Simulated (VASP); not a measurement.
# LiH: self-consistent run

LiH, molecule in box, 2 atoms in the cell. PBE; PAW potentials Li_sv, H (PBE set).

The cell is changed on purpose: last atom moved by 0.08 Å along z.

What the run is for: forces.

## Input

INCAR:
```
ADDGRID  = F            
ALGO     = Normal         # electronic algorithm
EDIFF    = 1E-8           # SCF threshold, eV
EFERMI   = MIDGAP       
ENCUT    = 900            # plane-wave cutoff, eV
GGA      = PE             # functional
GGA_COMPAT= F            
ISIF     = 0              # what is computed and relaxed
ISMEAR   = 0              # smearing method
LASPH    = T              # aspherical terms in the spheres
LCHARG   = F              # write CHGCAR
LREAL    = F              # projectors in reciprocal space
LWAVE    = F              # write WAVECAR
NBANDS   = 22             # bands
NELM     = 120            # most SCF steps
NELMDL   = -8           
PREC     = Accurate       # precision mode
SIGMA    = 0.03           # smearing width, eV
```

KPOINTS:
```
k-points
0
Gamma
  1 1 1
```

POSCAR:
```
LiH
1.0
    9.0000000000      0.0000000000      0.0000000000
    0.0000000000      9.0000000000      0.0000000000
    0.0000000000      0.0000000000     11.0000000000
Li H
1 1
Direct
    0.5014444400      0.5023333300      0.4305590900
    0.5014444400      0.5023333300      0.5828954600
```

Commands:
```
cat potpaw_PBE.64/Li_sv/POTCAR potpaw_PBE.64/H/POTCAR > POTCAR
mpirun -np 1 vasp_gam > vasp.out
```

## Result

- Gap on the mesh (eV): 2.693
- Fermi level (eV): -2.921

Levels at the zone centre (eV from the valence top there):

| 1 | 2 | 3 |
|---|---|---|
| -46.688 | 0.000 | 2.693 |

The largest force is 0.362 eV/A.

VASP 6.6.1 took 103 s on 1 core (Intel Xeon 6975P-C (Granite Rapids)), a shared host.
